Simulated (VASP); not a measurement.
# In3Sb (Im-3m) in VASP: a series of runs

Runs on In3Sb. Level: PBE. Tasks: single point, relaxation of cell and atoms.

Everything below comes from runs of VASP 6.6.1. Logs are shortened: lines on timing, memory, paths and dates and some standing lists are left out, and cuts for length are marked.

## Step 1: The cell of the first run

It takes space group Im-3m (No. 229, cubic). Conventional cell: a = 6.178 Å, b = 6.178 Å, c = 6.178 Å, α = 90.00°, β = 90.00°, γ = 90.00°. In (site symmetry 4/mmm) is surrounded by 4 In at 3.09 Å and 2 Sb at 3.09 Å. Sb (site symmetry m-3m) is surrounded by 6 In at 3.09 Å.

The cell was built by a generator and needn't be a form met in nature.

## Step 2: Single point, PBE (random cell by space group and Wyckoff sites (Im-3m, No. 229))

Contents of INCAR:

```
  PREC = Accurate
  ENCUT = 520
  EDIFF = 1E-6
  ISMEAR = 0
  SIGMA = 0.1
  LREAL = False
  LASPH = True
  NELM = 60
  ALGO = Fast
  ISIF = 2
  LWAVE = False
  LCHARG = False
  GGA = PE
  NBANDS = 30
```

Contents of KPOINTS:

```
Automatic mesh
0
Gamma
  10 10 10
```

Contents of POSCAR:

```
In3Sb
1.0
   -3.0891280343      3.0891280343      3.0891280343
    3.0891280343     -3.0891280343      3.0891280343
    3.0891280343      3.0891280343     -3.0891280343
In Sb
3 1
Direct
    0.0000000000      0.5000000000      0.5000000000
    0.5000000000      0.0000000000      0.5000000000
    0.5000000000      0.5000000000      0.0000000000
    0.0000000000      0.0000000000      0.0000000000
```

Potentials or basis: VASP PAW PBE potentials, release 64 (In_d, Sb).

On the command line:

```sh
cat potpaw_PBE.64/In_d/POTCAR potpaw_PBE.64/Sb/POTCAR > POTCAR
mpirun -np 1 vasp_std > vasp.out
```

OUTCAR:

```text
PREC = Accurate
   ENCUT = 520
   EDIFF = 1E-6
   ISMEAR = 0
   LREAL = False
   LASPH = True
   NELM = 60
   ISIF = 2
   GGA = PE

 ion  position               nearest neighbor table
   1  0.000  0.500  0.500-   2 3.09   3 3.09   4 3.09   4 3.09   3 3.09   2 3.09
   2  0.500  0.000  0.500-   1 3.09   3 3.09   4 3.09   3 3.09   4 3.09   1 3.09
   3  0.500  0.500  0.000-   1 3.09   2 3.09   4 3.09   2 3.09   1 3.09   4 3.09
   4  0.000  0.000  0.000-   1 3.09   2 3.09   3 3.09   1 3.09   2 3.09   3 3.09

  LATTYP: Found a body centered cubic cell.
 ALAT       =     6.1782560686

  Lattice vectors:

 A1 = (  -3.0891280343,   3.0891280343,   3.0891280343)
 A2 = (   3.0891280343,  -3.0891280343,   3.0891280343)
 A3 = (   3.0891280343,   3.0891280343,  -3.0891280343)

Analysis of symmetry for initial positions (statically):
=====================================================================
 Subroutine PRICEL returns:
 Original cell was already a primitive cell.

 Routine SETGRP: Setting up the symmetry group for a
 body centered cubic supercell.

 Subroutine GETGRP returns: Found 48 space group operations
 (whereof 48 operations were pure point group operations)
 out of a pool of 48 trial point group operations.

The static configuration has the point symmetry O_h .

Analysis of symmetry for dynamics (positions and initial velocities):
=====================================================================
 Subroutine PRICEL returns:
 Original cell was already a primitive cell.

 Routine SETGRP: Setting up the symmetry group for a
 body centered cubic supercell.

 Subroutine GETGRP returns: Found 48 space group operations
 (whereof 48 operations were pure point group operations)
 out of a pool of 48 trial point group operations.

The dynamic configuration has the point symmetry O_h .

 Subroutine INISYM returns: Found 48 space group operations
 (whereof 48 operations are pure point group operations),
 and found     1 'primitive' translations

----------------------------------------------------------------------------------------

                                     Primitive cell

  volume of cell :     117.9146
[... 88 lines left out ...]
   LNONCOLLINEAR =      F non collinear calculations
   LSORBIT =      F    spin-orbit coupling
   LASPH  =      T    aspherical Exc in radial PAW
   ENCUT  =  520.0 eV  38.22 Ry    6.18 a.u.   9.95  9.95  9.95*2*pi/ulx,y,z
   NELM   =     60;   NELMIN=  2; NELMDL= -5     # of ELM steps
   EDIFF  = 0.1E-05   stopping-criterion for ELM
   LREAL  =      F    real-space projection
   EDIFFG = 0.1E-04   stopping-criterion for IOM
   NSW    =      0    number of steps for IOM
   IBRION =     -1    ionic relax: 0-MD 1-quasi-New 2-CG
   NFREE  =      0    steps in history (QN), initial steepest desc. (CG)
   ISIF   =      2    stress and relaxation
   ISYM   =      2    0-nonsym 1-usesym 2-fastsym
   POTIM  = 0.5000    time-step for ionic-motion
   TEBEG  =    0.0;   TEEND  =   0.0 temperature during run
   PSTRESS=    0.0 pullay stress
   NELECT =      44.0000    total number of electrons
   NUPDOWN=      -1.0000    fix difference up-down
   EMIN   =  10.00;   EMAX   =-10.00  energy-range for DOS
   EFERMI =   0.00;   METHOD = LEGACY
   ISMEAR =     0;   SIGMA  =   0.10  broadening in eV -4-tet -1-fermi 0-gaus
   EFERMI_NEDOS =   21; number of points for ismear=-14 and -15
   IALGO  =     68    algorithm
   IMIX   =      4    mixing-type and parameters
     AMIX     =   0.40;   BMIX     =  1.00
     AMIX_MAG =   1.60;   BMIX_MAG =  1.00
  volume/ion in A,a.u.               =      29.48       198.93
  Fermi-wavevector in a.u.,A,eV,Ry     =   1.178609  2.227248 18.900119  1.389120
  Thomas-Fermi vector in A             =   2.314935
   LORBIT       =      0    0 simple, 1 ext, 2 COOP (PROOUT), +10 PAW based schemes
   GGA     = PE    functional components
   LHFCALC =     F    Hartree Fock is set to
   AEXX    =    0.0000 exact exchange contribution
   IVDW    =     0    specifies the selected vdW correction
   LEPSILON=     F    determine dielectric tensor
   LRPA    =     F    only Hartree local field effects (RPA)
 non-spin polarized calculation
 RMM-DIIS sequential band-by-band and
 Gauss-broadening in eV      SIGMA  =   0.10
  energy-cutoff  :      520.00
  volume of cell :      117.91
 maximum number of plane-waves:      3252
   NGX = 19   NGY = 19   NGZ = 19

 number of electron      43.9999973 magnetization

 Free energy of the ion-electron system (eV)
  ---------------------------------------------------
  ext. energy  EPLUGINS =         0.00000000
  ---------------------------------------------------
  free energy    TOTEN  =       -11.48900980 eV

  energy without entropy =      -11.47505798  energy(sigma->0) =      -11.48203389

 E-fermi :   6.3215     XC(G=0):  -9.6327

 val. band max:        6.3157868981   @ k =   0.4000   0.0000   0.0000
 cond. band min:       6.3280410019   @ k =   0.5000   0.5000   0.1000
 fundamental gap:      0.0122541038
 Fermi energy:         6.3215042399

 k-point     1 :       0.0000    0.0000    0.0000
  band No.  band energies     occupation
      1      -8.4918      2.00000
      2      -8.4918      2.00000
      3      -8.3493      2.00000
      4      -8.2979      2.00000
      5      -8.2979      2.00000
      6      -8.2979      2.00000
[... 781 lines left out ...]
     29      12.0939      0.00000
     30      12.8905      0.00000

 [... further k-points ...]

------------------------ aborting loop because EDIFF is reached ----------------------------------------

  FORCE on cell =-STRESS in cart. coord.  units (eV):
  Direction    XX          YY          ZZ          XY          YZ          ZX
  --------------------------------------------------------------------------------------
  -------------------------------------------------------------------------------------
  Total       -0.0156421     -0.0156421     -0.0156421     -0.0000000      0.0000000     -0.0000000
  in kB       -0.2125382     -0.2125382     -0.2125382     -0.0000000      0.0000000     -0.0000000
  external PRESSURE =      -0.2125382 kB  Pullay stress =       0.0000000 kB

 VOLUME and BASIS-vectors are now :
 -----------------------------------------------------------------------------
  energy-cutoff  :      520.00
  volume of cell :      117.91
      direct lattice vectors                 reciprocal lattice vectors
    -3.089128034  3.089128034  3.089128034     0.000000000  0.161857972  0.161857972
     3.089128034 -3.089128034  3.089128034     0.161857972  0.000000000  0.161857972
     3.089128034  3.089128034 -3.089128034     0.161857972  0.161857972  0.000000000

 POSITION                                       TOTAL-FORCE (eV/Angst)
 -----------------------------------------------------------------------------------
      3.08913      0.00000      0.00000        -0.000000     -0.000000     -0.000000
      0.00000      3.08913      0.00000        -0.000000      0.000000      0.000000
      0.00000      0.00000      3.08913         0.000000     -0.000000      0.000000
      0.00000      0.00000      0.00000        -0.000000      0.000000     -0.000000
 -----------------------------------------------------------------------------------
    total drift:                               -0.000000     -0.000000      0.000000

  FREE ENERGIE OF THE ION-ELECTRON SYSTEM (eV)
  ---------------------------------------------------
  free  energy   TOTEN  =       -11.4890098047 eV

  energy  without entropy=      -11.4750579808  energy(sigma->0) =      -11.48203389
```

OSZICAR:

```text
N       E                     dE             d eps       ncg     rms          rms(c)
DAV:   1     0.392568826469E+03    0.39257E+03   -0.20415E+04  2820   0.177E+03
DAV:   2     0.247789172146E+02   -0.36779E+03   -0.36034E+03  2868   0.433E+02
DAV:   3    -0.101182538157E+02   -0.34897E+02   -0.34328E+02  3396   0.154E+02
DAV:   4    -0.114916795238E+02   -0.13734E+01   -0.13720E+01  3290   0.334E+01
DAV:   5    -0.115650608721E+02   -0.73381E-01   -0.73375E-01  4380   0.656E+00    0.454E+00
RMM:   6    -0.114911421772E+02    0.73919E-01   -0.17175E-01  3124   0.424E+00    0.247E+00
RMM:   7    -0.114877875903E+02    0.33546E-02   -0.56072E-02  3210   0.197E+00    0.615E-01
RMM:   8    -0.114884246525E+02   -0.63706E-03   -0.10057E-02  3668   0.100E+00    0.177E-01
RMM:   9    -0.114888855696E+02   -0.46092E-03   -0.36635E-03  4503   0.405E-01    0.146E-01
RMM:  10    -0.114889982613E+02   -0.11269E-03   -0.82741E-04  3447   0.303E-01    0.151E-01
RMM:  11    -0.114889817181E+02    0.16543E-04   -0.44687E-04  3763   0.217E-01    0.773E-02
RMM:  12    -0.114890087391E+02   -0.27021E-04   -0.29005E-04  4347   0.944E-02    0.819E-02
RMM:  13    -0.114890124113E+02   -0.36722E-05   -0.34668E-05  4290   0.363E-02    0.955E-02
RMM:  14    -0.114890106839E+02    0.17275E-05   -0.64985E-06  2653   0.163E-02    0.620E-02
RMM:  15    -0.114890098047E+02    0.87919E-06   -0.24071E-06  2035   0.172E-02
   1 F= -.11489010E+02 E0= -.11482034E+02  d E =-.139518E-01
```

stdout:

```text
POSCAR found type information on POSCAR InSb
 POSCAR found :  2 types and       4 ions
 scaLAPACK will be used
 LDA part: xc-table for (Slater+PW92), standard interpolation
 POSCAR, INCAR and KPOINTS ok, starting setup
 FFT: planning ... GRIDC
 FFT: planning ... GRID_SOFT
 FFT: planning ... GRID
 WAVECAR not read
 entering main loop
```

Wall time 1.9 min (1 thread of AMD EPYC 9R45 (Zen 5), shared host); peak memory 0.29 GiB.

What came out:

```yaml
Free_energy: -11.4890 eV
Pressure: 0.0 GPa
Band_gap_on_the_k_mesh: none (metal or under the smearing width)
```

## Step 3: Relaxation of cell and atoms, PBE (random cell by space group and Wyckoff sites (Im-3m, No. 229))

Contents of INCAR:

```
PREC = Accurate ; ENCUT = 600
EDIFF = 1E-6 ; ISMEAR = 0
SIGMA = 0.1 ; LREAL = False
LASPH = True ; NELM = 100
ALGO = Fast ; ISIF = 3
LWAVE = False ; LCHARG = False
GGA = PE ; IBRION = 2
NSW = 100 ; EDIFFG = -0.01
```

KPOINTS is that of step 2.

Contents of POSCAR:

```
In3Sb
1.0
   -3.0854563079      3.0854563079      3.0854563079
    3.0854563079     -3.0854563079      3.0854563079
    3.0854563079      3.0854563079     -3.0854563079
In Sb
3 1
Direct
    0.0000000000      0.5000000000      0.5000000000
    0.5000000000      0.0000000000      0.5000000000
    0.5000000000      0.5000000000      0.0000000000
    0.0000000000      0.0000000000      0.0000000000
```

Potentials or basis: VASP PAW PBE potentials, release 64 (In_d, Sb).

On the command line:

```sh
cat potpaw_PBE.64/In_d/POTCAR potpaw_PBE.64/Sb/POTCAR > POTCAR
mpirun -np 1 vasp_std > vasp.out
```

Run time: 4.2 min. Hardware: 1 thread of AMD EPYC 9R45 (Zen 5), shared host; peak memory 0.38 GiB.

The run converged. Its results:

```yaml
Free_energy: -11.4890 eV
Relaxed_volume: 29.47 Å³/atom
Relaxed_cell: a = 5.350 Å, b = 5.350 Å, c = 5.350 Å, α = 109.47°, β = 109.47°, γ = 109.47°
Space_group_after_relaxing_to_0.05_Å: Im-3m (No. 229)
Energy_gained_by_relaxing: 0.0 meV/atom
Ionic_steps: 2
Pressure_after_relaxing: 0.0 GPa
Band_gap_on_the_k_mesh: none (metal or under the smearing width)
```

The path:
```
step  energy change (eV)  largest force (eV/Å)  pressure (GPa)  volume (Å³)
   1              0.0000                0.0000            0.13       117.49
   2             -0.0001                0.0000           -0.03       117.89
```

Final structure:
```yaml
crystal:
  lattice:
    - [-3.08891, 3.08891, 3.08891]
    - [3.08891, -3.08891, 3.08891]
    - [3.08891, 3.08891, -3.08891]
  atoms:
    - { symbol: In, position: [0.00000, 0.50000, 0.50000] }
    - { symbol: In, position: [0.50000, 0.00000, 0.50000] }
    - { symbol: In, position: [0.50000, 0.50000, 0.00000] }
    - { symbol: Sb, position: [0.00000, 0.00000, 0.00000] }
```

Levels at points of the mesh, in eV from the Fermi level:
| k point | band 20 | band 21 | band 22 | band 23 | band 24 | band 25 |
| --- | --- | --- | --- | --- | --- | --- |
| (0.00, 0.00, 0.00) | -2.22 | -1.90 | -1.90 | -0.57 | -0.57 | -0.57 |
| (0.50, 0.00, 0.00) | -2.63 | -1.30 | 0.42 | 1.16 | 1.67 | 1.84 |
| (0.50, 0.50, 0.50) | -3.96 | -3.96 | 1.03 | 1.03 | 1.03 | 1.11 |

## Step 4: Single point, PBE (random cell by space group and Wyckoff sites (Im-3m, No. 229))

Contents of INCAR:

```
ALGO = Fast
EDIFF = 1E-6
ENCUT = 520
GGA = PE
ISIF = 2
ISMEAR = 0
LASPH = True
LCHARG = False
LREAL = False
LWAVE = False
NBANDS = 30
NELM = 100
PREC = Accurate
SIGMA = 0.1
```

Contents of KPOINTS:

```
k-points
0
Gamma
  4 4 4
```

POSCAR is that of step 3.

Potentials or basis: VASP PAW PBE potentials, release 64 (In_d, Sb).

On the command line:

```sh
cat potpaw_PBE.64/In_d/POTCAR potpaw_PBE.64/Sb/POTCAR > POTCAR
mpirun -np 1 vasp_std > vasp.out
```

OUTCAR:

```text
EDIFF = 1E-6
   ENCUT = 520
   GGA = PE
   ISIF = 2
   ISMEAR = 0
   LASPH = True
   LREAL = False
   NELM = 100
   PREC = Accurate

 ion  position               nearest neighbor table
   1  0.000  0.500  0.500-   2 3.09   3 3.09   4 3.09   4 3.09   3 3.09   2 3.09
   2  0.500  0.000  0.500-   1 3.09   3 3.09   4 3.09   3 3.09   4 3.09   1 3.09
   3  0.500  0.500  0.000-   1 3.09   2 3.09   4 3.09   2 3.09   1 3.09   4 3.09
   4  0.000  0.000  0.000-   1 3.09   2 3.09   3 3.09   1 3.09   2 3.09   3 3.09
[... 447 lines left out ...]
  Direction    XX          YY          ZZ          XY          YZ          ZX
  --------------------------------------------------------------------------------------
  -------------------------------------------------------------------------------------
  Total       -0.0882006     -0.0882006     -0.0882006     -0.0000000      0.0000000     -0.0000000
  in kB       -1.2027188     -1.2027188     -1.2027188     -0.0000000      0.0000000     -0.0000000
  external PRESSURE =      -1.2027188 kB  Pullay stress =       0.0000000 kB

 VOLUME and BASIS-vectors are now :
 -----------------------------------------------------------------------------
  energy-cutoff  :      520.00
  volume of cell :      117.49
      direct lattice vectors                 reciprocal lattice vectors
    -3.085456308  3.085456308  3.085456308     0.000000000  0.162050585  0.162050585
     3.085456308 -3.085456308  3.085456308     0.162050585  0.000000000  0.162050585
     3.085456308  3.085456308 -3.085456308     0.162050585  0.162050585  0.000000000

 POSITION                                       TOTAL-FORCE (eV/Angst)
 -----------------------------------------------------------------------------------
      3.08546      0.00000      0.00000         0.000000     -0.000000      0.000000
      0.00000      3.08546      0.00000         0.000000     -0.000000      0.000000
      0.00000      0.00000      3.08546        -0.000000     -0.000000      0.000000
      0.00000      0.00000      0.00000        -0.000000      0.000000     -0.000000
 -----------------------------------------------------------------------------------
    total drift:                               -0.000000     -0.000000      0.000000

  FREE ENERGIE OF THE ION-ELECTRON SYSTEM (eV)
  ---------------------------------------------------
  free  energy   TOTEN  =       -11.6213408903 eV

  energy  without entropy=      -11.6076297837  energy(sigma->0) =      -11.61448534
```

stdout:

```text
POSCAR found type information on POSCAR InSb
 POSCAR found :  2 types and       4 ions
 scaLAPACK will be used
 LDA part: xc-table for (Slater+PW92), standard interpolation
 POSCAR, INCAR and KPOINTS ok, starting setup
 FFT: planning ... GRIDC
 FFT: planning ... GRID_SOFT
 FFT: planning ... GRID
 WAVECAR not read
 entering main loop
```

It took 21 s on 1 thread of AMD EPYC 9R45 (Zen 5), shared host; peak memory 0.2 GiB.

Results:

| Property | Result |
| --- | --- |
| Free energy | -11.6213 eV |
| Pressure | -0.1 GPa |
| Band gap on the k mesh | none (metal or under the smearing width) |

Levels at points of the mesh, in eV from the Fermi level:
```
           k point  band 20  band 21  band 22  band 23  band 24  band 25
(0.00, 0.00, 0.00)    -2.59    -2.24    -2.24    -0.93    -0.93    -0.93
(0.50, 0.00, 0.00)    -3.00    -1.66     0.06     0.81     1.32     1.48
(0.50, 0.50, 0.50)    -4.34    -4.34     0.68     0.68     0.68     0.79
```

[end of part 1 of 2]
